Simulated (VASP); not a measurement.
Al2GaN3:

```
Al Ga N
1.0
    -1.59657    4.78971    2.25968
     1.59657   -4.78971    2.25968
     1.59657    4.78971   -2.25968
Al Ga N
2 1 3
Direct
  0.66667 0.00000 0.66667
  0.33333 0.00000 0.33333
  0.00000 0.00000 0.00000
  0.08333 0.25000 0.83333
  0.41667 0.25000 0.16667
  0.75000 0.25000 0.50000
```

The cell was built by a generator and needn't be a form met in nature.

| Item | Value |
| --- | --- |
| Program | VASP 6.6.1 |
| Task | relaxation of cell and atoms |
| Functional | PBE |
| Potentials or basis | VASP PAW PBE potentials, release 64 (Al, Ga_d, N) |
| Cutoff | 520 eV |
| k mesh | 5 × 5 × 5 |
| Occupations | gaussian, width 0.15 eV |
| Spin | no spin polarisation |

At the start: pressure -7.4 GPa; volume 11.52 Å³/atom.

Task: Where does the relaxation end?

Result: Over 4 steps the energy falls by 27.6 meV/atom and the volume is 11.02 Å³/atom (-4.3 %); space group Imm2 (No. 44, to 0.05 Å).

Step by step:
```csv
step,energy change (eV),largest force (eV/Å),pressure (GPa),volume (Å³)
1,0.0000,1.1645,-7.38,69.12
2,-0.1215,0.1986,6.41,63.94
3,-0.1482,0.4555,1.91,65.42
4,-0.1655,0.0790,-0.25,66.14
```

Final structure:
```xyz
6
Lattice="-1.5744 4.7207 2.2249 1.5744 -4.7207 2.2249 1.5744 4.7207 -2.2249" Properties=species:S:1:pos:R:3 pbc="T T T"
Al    1.5744    1.5796    2.2234
Al    1.5744   -1.5796    2.2234
Ga    0.0000    0.0000    0.0019
N     1.5744    3.1027   -1.0797
N     0.0000    1.6180    1.1452
N     0.0000    4.7207    1.0479
```

Caveat: the k mesh is coarse (spacing up to 0.48 Å⁻¹), so the values aren't converged.

Cost: the PBE cell relaxation behind this (6 atoms in its input) took 59 s (wall time) on 2 MPI ranks of Intel Xeon Platinum 8259CL (Skylake/Cascade Lake). Command: `mpirun -np 2 vasp_std > vasp.out`. The host was shared, so the time is rough.
